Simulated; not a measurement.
**ThNF in the PbFCl-type structure**

Level of theory: DFT, PBE, scalar-relativistic, no spin polarisation; plane waves to 420 eV with PAW datasets, Γ-centred 6×6×4 mesh, 0.05 eV Gaussian smearing; PAW files: the program's generated set soft_2.

```
CELL_PARAMETERS angstrom
4.06590 0.00000 0.00000
0.00000 4.06590 0.00000
0.00000 0.00000 6.05206
ATOMIC_POSITIONS crystal
Th 0.50000 0.00000 0.19124
Th 0.00000 0.50000 0.80876
N 0.00000 0.00000 0.00000
N 0.50000 0.50000 0.00000
F 0.50000 0.00000 0.58901
F 0.00000 0.50000 0.41099
```

The start was a prototype's sites filled with these elements, not a measured cell.

The cell has space group P4/nmm (read at 0.01 Å). In it the stress is 0.05, 0.05, -0.01, 0.00, 0.00, 0.00 GPa and the largest force component 0.004 eV/Å. Each change below starts from this cell, without further relaxation. Stress is in GPa, positive in compression, in the order xx, yy, zz, yz, xz, xy; energies are counted from the cell above.

**Question.** What happens when atom 6 (F) is moved by 0.08 Å along y?

**Answer.** The energy changes by 1.9 meV per cell, and the force on it along the shift is -0.0464 eV/Å (−F/u = 0.58 eV/Å²). Stress: 0.06, 0.06, -0.01, 0.13, 0.00, 0.00.
```
atom  Fx (eV/Å)      Fy      Fz
 Th1      0.000  -0.109   0.008
 Th2      0.000   0.047  -0.007
  N3      0.000   0.021  -0.005
  N4      0.000   0.010  -0.001
  F5      0.000   0.078   0.002
  F6      0.000  -0.046   0.003
```
In a harmonic crystal the energy would rise by −½F·u = ½ × 0.58 × 0.08² eV = 1.9 meV, which matches.

**Question.** What happens when atom 6 (F) is moved by 0.02 Å along z?

**Answer.** The energy changes by 1.2 meV per cell, and the force on it along the shift is -0.118 eV/Å (−F/u = 5.92 eV/Å²). Stress: 0.22, 0.22, 0.31, 0.00, 0.00, 0.00.
```
atom  Fx (eV/Å)     Fy      Fz
 Th1      0.000  0.000  -0.010
 Th2      0.000  0.000   0.045
  N3      0.000  0.000   0.043
  N4      0.000  0.000   0.043
  F5      0.000  0.000  -0.003
  F6      0.000  0.000  -0.118
```
In a harmonic crystal the energy would rise by −½F·u = ½ × 5.92 × 0.02² eV = 1.2 meV, which matches.

**Question.** What stress follows from an engineering strain of 3 % in xz, atoms carried along?

**Answer.** 0.19, 0.12, 0.11, 0.00, -1.82, 0.00 GPa; the energy changes by 17.0 meV per cell.
| atom | Fx (eV/Å) | Fy | Fz |
| --- | --- | --- | --- |
| Th1 | -0.420 | 0.000 | 0.034 |
| Th2 | 0.420 | 0.000 | -0.034 |
| N3 | 0.003 | 0.000 | -0.006 |
| N4 | -0.003 | 0.000 | 0.006 |
| F5 | -0.030 | 0.000 | -0.005 |
| F6 | 0.030 | 0.000 | 0.005 |
The change of the stress over the strain gives a clamped-atom stiffness of about 61 GPa for this component.
In a harmonic crystal the energy would rise by V(½Cε² − σ₀ε), with σ₀ the stress of the unstrained cell, = 17.0 meV, which matches.

**Question.** What stress follows from an engineering strain of 1 % in xx, atoms carried along?

**Answer.** -2.01, -0.56, -1.08, 0.00, 0.00, 0.00 GPa; the energy changes by 6.1 meV per cell. The gap on the mesh goes from 2.52 eV to 2.48 eV.
```tsv
atom	Fx (eV/Å)	Fy	Fz
Th1	0.000	0.000	-0.172
Th2	0.000	0.000	0.172
N3	0.000	0.000	0.048
N4	0.000	0.000	-0.048
F5	0.000	0.000	-0.050
F6	0.000	0.000	0.050
```
The change of the stress over the strain gives a clamped-atom stiffness of about 207 GPa for this component, a secant value that lies under the elastic constant in tension and over it in compression, by several per cent for each per cent of strain.
In a harmonic crystal the energy would rise by V(½Cε² − σ₀ε), with σ₀ the stress of the unstrained cell, = 6.1 meV, which matches.

**Question.** All atoms and the cell are disturbed at random:
```
CELL_PARAMETERS angstrom
4.01470 0.04768 -0.02045
0.04768 4.10165 -0.01441
-0.03044 -0.02146 5.95399
ATOMIC_POSITIONS crystal
Th 0.50724 0.98881 0.20064
Th 0.00833 0.49735 0.80115
N 0.01889 0.01933 0.99289
N 0.47009 0.50129 0.00224
F 0.49571 0.99528 0.59164
F 0.99974 0.49793 0.41144
```
Give the energy change, the stress and the forces.

**Answer.** 352.6 meV per cell; stress 1.88, -0.61, 4.36, 1.15, 0.84, -1.32 GPa. The gap on the mesh goes from 2.52 eV to 2.13 eV.
```
atom  Fx (eV/Å)      Fy      Fz
 Th1     -0.096   0.627  -1.807
 Th2     -0.702   0.253   1.139
  N3     -1.048  -0.996   0.501
  N4      1.922   0.051   0.485
  F5     -0.022   0.010   0.234
  F6     -0.054   0.054  -0.553
```

**Question.** All atoms and the cell are disturbed at random:
```xyz
6
Lattice="4.1625 0.0152 0.0324 0.0152 4.0102 -0.0139 0.0482 -0.0208 6.0126" Properties=species:S:1:pos:R:3 pbc="T T T"
Th    2.0170   -0.0291    1.0377
Th    0.0422    1.9521    4.9303
N     0.0733    0.1405    0.0288
N     2.0945    2.0039   -0.0175
F     2.1193   -0.0597    3.5199
F     0.0165    1.9887    2.5536
```
Give the energy change, the stress and the forces.

**Answer.** 635.8 meV per cell; stress 6.38, 11.85, 5.48, -0.60, 1.13, -0.80 GPa. The gap on the mesh goes from 2.52 eV to 3.03 eV.
```tsv
atom	Fx (eV/Å)	Fy	Fz
Th1	1.098	0.694	3.731
Th2	0.224	1.290	-3.213
N3	-1.319	-2.156	0.082
N4	-0.076	0.104	-0.320
F5	-0.072	0.085	-0.037
F6	0.145	-0.017	-0.242
```

Kohn–Sham gaps of semilocal functionals lie under measured ones, often by a third or more. These numbers lack spin–orbit coupling.

Time and hardware: 7 timed runs behind this (PBE single point; inputs of 6 atoms) needed 2.8 to 20 s of wall time each (median 3.8 s), on 4 threads (processor not recorded). The program was a development build.
